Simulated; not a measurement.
input.yaml

```yaml
crystal:
  lattice:
    - [2.9943899721, 0.0, 0.0]
    - [0.0, 2.9943899721, 0.0]
    - [0.0, 0.0, 2.9943899721]
  atoms:
    - { symbol: Cd, position: [0.0, 0.0, 0.0] }
hamiltonian:
  xc: pbe
  pseudopotentials:
    kind: paw
    paw:
      Cd: "pseudopotentials/Cd.paw"
basis:
  ecutwfc: 420
  fft_grid_basis: typed
kpoints:
  mp_grid: { grid: [17, 17, 17], shift: [0, 0, 0] }
magnetization:
  spin_polarized: false
scf:
  occupations: { method: fermi_dirac, width: 0.1 }
output:
  stress: true
```

and its output:

```
Engine: dft, x86_64-unknown-linux-gnu
Pseudopotentials: kind: paw
Pseudopotential: Cd, paw, valence charge 20, recommended cutoff 420 eV (normal) 
Functional definition: PBE
  parameter kappa = 0.804
  parameter beta = 0.06672455060314922
  exchange = pbe_x(kappa = kappa, mu = beta*pi^2/3)
  correlation = pbe_c(beta = beta)
Crystal: 1 atoms, lattice volume = 26.849 Å³
Basis set: ecut = 420 eV, 515 PW (Γ)
Bands: 14, of which v1, the nominal top of the filled ones, is band 10 counted from 1 (9 counted from 0)
Symmetry: 48 space group operations
Space group: Pm-3m (ITA 221), of the structure as read, at distance tolerance 3.0e-5 Å
k-points: 165 of 4913
Non-local potential: Cd, projectors of the file, l = 0: 3, l = 1: 2, l = 2: 2, l = 3: 1
PAW form: soft (Blöchl's): semilocal exchange-correlation on the pseudo side does not see the compensation charge
PAW one-centre angular grid: Cd, 590 points (default); XC on 64 Gauss nodes
Initial density: superposition of atomic densities (neutral atoms: chi_scale 0, normalization atom), corrected by the library's trained network
Initial wavefunctions: pseudopotential atomic-orbital guess
Functional: x = pbe(κ = 0.804, μ = 0.2195149727645171), c = pbe(β = 0.06672455060314922)
SCF iter   1: F=—  HF=-8254.332968 eV  |F-HF|=—  |Δ(HF+E_count)|=         —  Δρ=6.64e-4  dr2=1.20e-4  ethr=1.77e-3  ⟨swp⟩=5.4  Hψ=11799  notcnv=0
SCF iter   2: F=—  HF=-8254.333182 eV  |F-HF|=—  |Δ(HF+E_count)|=   2.14e-4  Δρ=3.30e-4  dr2=3.01e-5  ethr=6.01e-7  ⟨swp⟩=2.3  Hψ=4848  notcnv=0
SCF iter   3: F=—  HF=-8254.333192 eV  |F-HF|=—  |Δ(HF+E_count)|=   1.04e-5  Δρ=4.73e-5  dr2=3.00e-7  ethr=1.51e-7  ⟨swp⟩=2.0  Hψ=3229  notcnv=0
iter 4 did not close the SCF: its close was put off for the readings that it lacked (scf_convergence_deferred on its scf_iter line)
SCF iter   4: F=-8254.333193 eV  HF=-8254.333193 eV  |F-HF|=3.85e-8  |Δ(HF+E_count)|=   1.10e-6  Δρ=9.09e-6  dr2=1.05e-8  ethr=1.50e-9  ⟨swp⟩=2.2  Hψ=3343  notcnv=0
iter 5 did not close the SCF: its close was put off for the readings that it lacked (scf_convergence_deferred on its scf_iter line)
SCF iter   5: F=-8254.333193 eV  HF=-8254.333193 eV  |F-HF|=1.07e-10  |Δ(HF+E_count)|=   4.29e-8  Δρ=3.61e-7  dr2=1.47e-11  ethr=5.27e-11  ⟨swp⟩=2.2  Hψ=3526  notcnv=0
SCF iter   6: F=-8254.333193 eV  HF=-8254.333193 eV  |F-HF|=1.82e-12  |Δ(HF+E_count)|=  1.13e-10  Δρ=1.30e-7  dr2=4.15e-12  ethr=1.00e-12  ⟨swp⟩=1.0  Hψ=5486  notcnv=0
SCF 1 converged in 6 iterations: F = -8254.333193 eV  dr2 = 4.15e-12
SCF converged after 6 iterations
Free energy (F): -8254.333193 eV
Harris-Foulkes:  -8254.333193 eV  (|F-HF|=1.82e-12)
Internal energy: -8254.319276 eV  (E = F + TS)
E sigma→0 (E₀):  -8254.326235 eV
Entropy (-TS):   -0.013917 eV (-13.917 meV/atom)
Fermi energy:    10.853566 eV
--- Per-component energies (eV) ---
  E_band       = -463.106478
  E_kinetic    = 504.737423
  E_local      = -3366.906052  (includes V_loc(G=0)·N_el)
  E_nonlocal   = 31.833748
  E_hartree    = 1563.756217
  E_xc         = -176.711194
  E_vxc        = -221.567871  (∫ρ·V_xc dr)
  E_paw        = -4082.187950  (= ΣΔE_a)
  E_vpaw       = -538.716015  (= ΣTr[D̂ρ^β])
  E_aug_tail   = 0.000014  (compensation charges beyond the density's cutoff)
  E_ewald      = -2728.841480
  E_smearing   = -0.013917  (= −TS)
  E_closure    = -0.000000  (closes the sum)
  Σ components = -8254.333193   (vs F -8254.333193, Δ=0.00e0)
--- Stress (GPa, compression-positive) ---
        0.113559       0.000000      -0.000000
        0.000000       0.113559       0.000000
        0.000000       0.000000       0.113559
  P = ⅓ Tr σ = 0.1136 GPa (1.136 kbar)
```

Run time: the PBE equation of state behind this took 4.2 s on one thread (processor not recorded). The program was a development build.
